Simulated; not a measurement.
## How far is this Ga₄As₃P from the hull?

Method: DFT PBE, scalar-relativistic, plane waves, PAW. All cells share a 420 eV cutoff and Γ-centred k meshes spaced about 0.3 Å⁻¹ or finer (0.25 for metals, 2π included). No spin polarisation.

Formation energies are uncorrected and refer to the elements' standard structures at the same level. The references include black phosphorus.

All energies are static (0 K, no zero-point motion). The reference forms of As and P are held partly by dispersion forces, which this level lacks.

The competitors are the elements and 4 reference phases of this chemical system (from databases or known types: AsP, Ga2AsP, GaAs, GaP), relaxed at the same level; other known phases may be missing.

The candidate was reached from: a cell proposed by chemical analogy.

```cif
data_structure
_symmetry_space_group_name_H-M 'I-42m'
_symmetry_Int_Tables_number 121
_cell_length_a 5.6843
_cell_length_b 5.6843
_cell_length_c 11.3649
_cell_angle_alpha 90.000
_cell_angle_beta 90.000
_cell_angle_gamma 90.000
_cell_volume 367.21
loop_
_atom_site_label
_atom_site_type_symbol
_atom_site_symmetry_multiplicity
_atom_site_Wyckoff_symbol
_atom_site_fract_x
_atom_site_fract_y
_atom_site_fract_z
_atom_site_occupancy
Ga1 Ga 8 i 0.74341 0.74341 0.37730 1
P1 P 2 a 0.00000 0.00000 0.00000 1
As1 As 4 d 0.50000 0.00000 0.25000 1
As2 As 2 b 0.50000 0.50000 0.00000 1
```

Question: Is it stable, and against what?

Answer: Too close to call. Its formation energy is -0.368 eV/atom. The lowest competing mixture at this composition is this:

```json
{"phase": "GaAs", "space group": "F-43m (No. 216)", "source": "COD", "share of atoms": "0.7500", "ΔE_f (eV/atom)": "-0.352"}
{"phase": "GaP", "space group": "F-43m (No. 216)", "source": "Materials Project", "share of atoms": "0.2500", "ΔE_f (eV/atom)": "-0.432"}
```

The mixture lies at -0.372 eV/atom, and the candidate lies level with it within the noise. The candidate matches no cell in the subsets of the Crystallography Open Database and the Materials Project at hand.
